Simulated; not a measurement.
Input

```yaml
crystal:
  lattice:
    - [3.8859258928, 0.0, 0.0]
    - [-1.9429629464, 3.3653105404, 0.0]
    - [0.0, 0.0, 6.3935250533]
  atoms:
    - { symbol: Tm, position: [0.3333333333, 0.6666666667, 0.25], spin: 1.272 }
    - { symbol: Tm, position: [0.6666666667, 0.3333333333, 0.75], spin: -1.266 }
hamiltonian:
  xc: revpbe
  pseudopotentials:
    kind: paw
    paw:
      Tm: "pseudopotentials/Tm.paw"
basis:
  ecutwfc: 420
  fft_grid_basis: typed
kpoints:
  mp_grid: { grid: [13, 13, 7], shift: [0, 0, 0] }
magnetization:
  spin_polarized: true
scf:
  occupations: { method: fermi_dirac, width: 0.05 }
output:
  stress: true
```

and its output:

```
Warning: where an SCF of this run starts from atoms to list the orders of its open shells, Tm (site 0, from 0) starts with 1.50 μB on its 4f shell, in the place of the 1.27 μB that the deck gives it: an open f shell starts with all that it can hold by Hund's first rule. To start from spheres of the given moment, type scf.initial_density.shell_occupations: []
Warning: where an SCF of this run starts from atoms to list the orders of its open shells, Tm (site 1, from 0) starts with -1.50 μB on its 4f shell, in the place of the -1.27 μB that the deck gives it: an open f shell starts with all that it can hold by Hund's first rule. To start from spheres of the given moment, type scf.initial_density.shell_occupations: []
Engine: dft, x86_64-unknown-linux-gnu
Pseudopotentials: kind: paw
Pseudopotential: Tm, paw, valence charge 23, recommended cutoff 420 eV (normal) 
Functional definition: revPBE
  parameter kappa = 1.245
  parameter beta = 0.06672455060314922
  exchange = pbe_x(kappa = kappa, mu = beta*pi^2/3)
  correlation = pbe_c(beta = beta)
Crystal: 2 atoms, lattice volume = 83.610 Å³
Basis set: ecut = 420 eV, 1665 PW (Γ)
Bands: 30, of which v1, the nominal top of the filled ones, is band 23 counted from 1 (22 counted from 0)
Symmetry: 12 space group operations
Space group: P-6m2 (ITA 187), of the structure as read, at distance tolerance 4.4e-5 Å
Magnetic group: BNS 187.209 (UNI 1439), of the structure as read, at distance tolerance 4.4e-5 Å
k-points: 84 of 1183 (time reversal used)
Non-local potential: Tm, projectors of the file, l = 0: 3, l = 1: 2, l = 2: 2, l = 3: 3
PAW form: soft (Blöchl's): semilocal exchange-correlation on the pseudo side does not see the compensation charge
PAW frozen core: Tm, regenerated for the run's functional, and the local potential with it (the file was generated under x = pbe(κ = 0.804, μ = 0.2195149727645171), c = pbe(β = 0.06672455060314922))
PAW one-centre angular grid: Tm, 590 points (default); XC on 64 Gauss nodes
Initial density: superposition of atomic densities (chi_scale 0.1, normalization cell)
Starting moments: Σ|m| = 2.538 μB on 2 of 2 sites
Initial wavefunctions: pseudopotential atomic-orbital guess
Functional: x = revpbe(κ = 1.245, μ = 0.2195149727645171), c = pbe(β = 0.06672455060314922)
SCF iter   1: F=—  HF=-25840.501819 eV  |F-HF|=—  |Δ(HF+E_count)|=         —  Δρ=9.63e-3 (↑9.63e-3 ↓9.63e-3)  dr2=9.59e-2  dr2_m=5.62e-2  M=0.000 μB ∫|m|=2.786 μB  β_m=0.30  ethr=3.10e-3  ⟨swp⟩=5.2  Hψ=19941  notcnv=0
Mixer restart at iter 1: flushing history
spin=Collinear: Kerker preconditioning applied to the charge; magnetization (m = ρ↑ − ρ↓) channel mixes plain (no charge-response kernel on spin).
SCF iter   2: F=—  HF=-25840.491070 eV  |F-HF|=—  |Δ(HF+E_count)|=   1.07e-2  Δρ=8.51e-3 (↑8.50e-3 ↓8.51e-3)  dr2=6.37e-2  dr2_m=4.38e-2  M=-0.000 μB ∫|m|=2.748 μB  β_m=0.48  ethr=2.08e-4  ⟨swp⟩=2.9  Hψ=11473  notcnv=0  defer=80
...
SCF iter  52: F=—  HF=-25840.104825 eV  |F-HF|=—  |Δ(HF+E_count)|=   3.41e-7  Δρ=2.00e-6 (↑1.30e-6 ↓2.00e-6)  dr2=2.85e-9  dr2_m=9.16e-10  M=0.063 μB ∫|m|=2.553 μB  β_m=0.95  ethr=3.35e-11  ⟨swp⟩=4.0  Hψ=56260  notcnv=0  defer=122
SCF iter  53: F=—  HF=-25840.104825 eV  |F-HF|=—  |Δ(HF+E_count)|=   9.50e-8  Δρ=1.19e-6 (↑8.27e-7 ↓1.19e-6)  dr2=8.76e-10  dr2_m=4.04e-10  M=0.063 μB ∫|m|=2.553 μB  β_m=0.98  ethr=6.19e-12  ⟨swp⟩=4.3  Hψ=59911  notcnv=0  defer=122
SCF iter  54: F=—  HF=-25840.104825 eV  |F-HF|=—  |Δ(HF+E_count)|=   1.50e-8  Δρ=1.42e-6 (↑1.42e-6 ↓1.26e-6)  dr2=3.12e-9  dr2_m=1.61e-10  M=0.063 μB ∫|m|=2.553 μB  β_m=0.99  ethr=1.90e-12  ⟨swp⟩=3.2  Hψ=50914  notcnv=0  defer=122
SCF iter  55: F=—  HF=-25840.104825 eV  |F-HF|=—  |Δ(HF+E_count)|=   9.92e-9  Δρ=1.04e-6 (↑8.23e-7 ↓1.04e-6)  dr2=1.38e-9  dr2_m=8.88e-11  M=0.063 μB ∫|m|=2.553 μB  β_m=0.98  ethr=1.90e-12  ⟨swp⟩=3.6  Hψ=54052  notcnv=0  defer=122
SCF iter  56: F=—  HF=-25840.104825 eV  |F-HF|=—  |Δ(HF+E_count)|=   1.28e-8  Δρ=2.27e-6 (↑2.27e-6 ↓1.65e-6)  dr2=8.74e-9  dr2_m=2.72e-10  M=0.063 μB ∫|m|=2.553 μB  β_m=0.76  ethr=1.90e-12  ⟨swp⟩=3.9  Hψ=59175  notcnv=0  defer=122  recentre
SCF iter  57: F=—  HF=-25840.104825 eV  |F-HF|=—  |Δ(HF+E_count)|=   1.72e-9  Δρ=9.78e-7 (↑9.24e-7 ↓9.78e-7)  dr2=1.78e-9  dr2_m=9.87e-11  M=0.063 μB ∫|m|=2.553 μB  β_m=0.88  ethr=1.90e-12  ⟨swp⟩=4.0  Hψ=57011  notcnv=0  defer=122
SCF iter  58: F=—  HF=-25840.104825 eV  |F-HF|=—  |Δ(HF+E_count)|=   8.58e-9  Δρ=1.42e-6 (↑1.42e-6 ↓7.40e-7)  dr2=2.81e-9  dr2_m=1.89e-10  M=0.063 μB ∫|m|=2.553 μB  β_m=0.94  ethr=1.90e-12  ⟨swp⟩=3.2  Hψ=48261  notcnv=0  defer=122
SCF iter  59: F=—  HF=-25840.104825 eV  |F-HF|=—  |Δ(HF+E_count)|=   6.41e-9  Δρ=7.08e-7 (↑7.08e-7 ↓5.72e-7)  dr2=1.13e-9  dr2_m=8.97e-11  M=0.063 μB ∫|m|=2.553 μB  β_m=0.97  ethr=1.90e-12  ⟨swp⟩=3.1  Hψ=42219  notcnv=0  defer=122
SCF iter  60: F=—  HF=-25840.104825 eV  |F-HF|=—  |Δ(HF+E_count)|=   2.74e-9  Δρ=8.28e-7 (↑3.54e-7 ↓8.28e-7)  dr2=8.29e-10  dr2_m=1.21e-10  M=0.063 μB ∫|m|=2.553 μB  β_m=0.98  ethr=1.90e-12  ⟨swp⟩=3.0  Hψ=44725  notcnv=0  defer=122
SCF iter  61: F=—  HF=-25840.104825 eV  |F-HF|=—  |Δ(HF+E_count)|=   1.50e-9  Δρ=8.75e-7 (↑8.75e-7 ↓6.29e-7)  dr2=1.22e-9  dr2_m=9.84e-11  M=0.063 μB ∫|m|=2.553 μB  ethr=1.80e-12  ⟨swp⟩=3.9  Hψ=80090  notcnv=0
Mixer restart at iter 61: flushing history
iteration 61: the SCF's residuals had fallen too slowly under its mixing. It goes on by minimising its free energy, and can end on another state than longer mixing would; under `scf.algorithm: density_mixing` no SCF does so, but by `scf.convergence.dm_fallback`
SCF iter  62: F=-25840.104825 eV  HF=-25840.104825 eV  |F-HF|=2.63e-9  |Δ(HF+E_count)|=  2.29e-10  Δρ=1.18e-6 (↑3.74e-7 ↓1.18e-6)  dr2=1.11e-9  dr2_m=1.65e-10  M=0.063 μB ∫|m|=2.553 μB  ethr=1.80e-12  ⟨swp⟩=2.3  Hψ=140712  notcnv=0
SCF iter  63: F=-25840.104825 eV  HF=-25840.104825 eV  |F-HF|=2.65e-9  |Δ(HF+E_count)|=    0.00e0  Δρ=1.18e-6 (↑3.77e-7 ↓1.18e-6)  dr2=1.12e-9  dr2_m=1.65e-10  M=0.063 μB ∫|m|=2.553 μB  ethr=1.80e-12  ⟨swp⟩=2.1  Hψ=73344  notcnv=0
SCF 2 converged in 63 iterations: F = -25840.104825 eV  dr2 = 1.12e-9
Symmetry: 1 space group operations
k-points: 592 of 1183 (time reversal used)
Initial density: read from a saved state, or passed on in memory by an earlier SCF of this step, an earlier step, the calling program or the single point that the run made first
Starting moments: Σ|m| = 2.538 μB on 2 of 2 sites; this step starts from the density that it was given
Initial wavefunctions: those read from a saved state, or passed on in memory by an earlier step or the calling program
iter 1 solved again at ethr=2.45e-12 eV; its pass at ethr=2.17e-6 eV (dr2=1.13e-9 eV) is discarded
SCF iter   1: F=—  HF=-25840.104825 eV  |F-HF|=—  |Δ(HF+E_count)|=         —  Δρ=1.18e-6 (↑3.83e-7 ↓1.18e-6)  dr2=1.13e-9  dr2_m=1.65e-10  M=0.063 μB ∫|m|=2.553 μB  ethr=2.45e-12  ⟨swp⟩=1.8  Hψ=223562  notcnv=0
spin=Collinear: Kerker preconditioning applied to the charge; magnetization (m = ρ↑ − ρ↓) channel mixes plain (no charge-response kernel on spin).
SCF iter   2: F=—  HF=-25840.104889 eV  |F-HF|=—  |Δ(HF+E_count)|=   6.38e-5  Δρ=1.10e-3 (↑9.12e-4 ↓1.10e-3)  dr2=1.55e-3  dr2_m=3.74e-4  M=0.078 μB ∫|m|=2.555 μB  ethr=2.17e-6  ⟨swp⟩=2.2  Hψ=200663  notcnv=0
```

The run was cut off at its time limit.

The f occupation was not exhaustively searched.

Time and hardware: the revPBE equation of state behind this (2 atoms in its input) was stopped at its time limit after 16 min of wall time on 4 threads (processor not recorded). The program was a development build.
